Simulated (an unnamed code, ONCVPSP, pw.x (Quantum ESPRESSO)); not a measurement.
**From atom to crystal: ONCV potential for Ru (Z = 44)**

| Item | Value |
| --- | --- |
| Element | ruthenium |
| Generator | ONCVPSP 4.0.1.1 (patched build) |
| Type | optimised norm-conserving Vanderbilt (ONCV) |
| Functional | PBEsol |
| Relativity | scalar-relativistic |
| Frozen core | [Ar] 3d10 |
| Valence charge | 16 |
| Reference configuration | 4s2 4p6 4d7 5s1 |
| Partial waves | 4s+5s: rc 1.60 bohr, ncon 5, nbas 9, qcut 8.8 1/bohr, 2 projectors; 4p: rc 1.85 bohr, ncon 4, nbas 9, qcut 6.6 1/bohr, 2 projectors, debl 1.5 Ha; 4d: rc 1.60 bohr, ncon 5, nbas 9, qcut 10.1 1/bohr, local |
| Local potential | the d channel |
| Core correction | none |

In the p channel the program set the typed energies aside and used -1.704, 0.250 Ha.

Crystal test: bcc Ru in pw.x 7.5, no spin, 15³ k-points, Fermi–Dirac smearing 0.01 Ry, cutoffs 80/320 Ry. The reference is all-electron LAPW (unnamed code) with the same functional, mesh and smearing; V0 and B0 come from Birch–Murnaghan fits to the pressures at five volumes. Errors are pseudo minus all-electron; Δ is the rms difference of the E(V) curves that follow from these fits, minima aligned, over ±6 % about the mean V0. Mesh and smearing are coarse, so the numbers serve the comparison and aren't converged zero-temperature values; the lattice is a test structure that the element need not adopt.

| V (Å³/atom) | P all-electron (GPa) | P pseudo (GPa) |
| --- | --- | --- |
| 13.080 | 18.34 | 19.46 |
| 13.424 | 8.71 | 9.72 |
| 13.768 | 0.38 | 1.28 |
| 14.112 | -6.82 | -6.01 |
| 14.456 | -13.03 | -12.30 |

All-electron: a0 = 3.021 Å (V0 = 13.79 Å³/atom), B0 = 307.4 GPa.

Pseudopotential: mean pressure error (GPa): +0.91; a0 (Å): 3.024; a0 error (%): +0.10; B0 error (%): -0.1; Δ (meV/atom): 2.7.

At the middle volume, how do free energy and pressure move when the wave cutoff is lowered (ecutrho kept at four times it)?

```tsv
cutoff (Ry)	shift of F (meV/atom)	shift of P (GPa)
36	+4418.3	-183.62
48	+642.3	-41.85
64	+25.6	-2.97
```

The run at the middle volume (120 k-points, 8 iterations) took about 25 s on one core of a shared host (Neoverse-V1, 32 threads, 126 GiB, load 13).
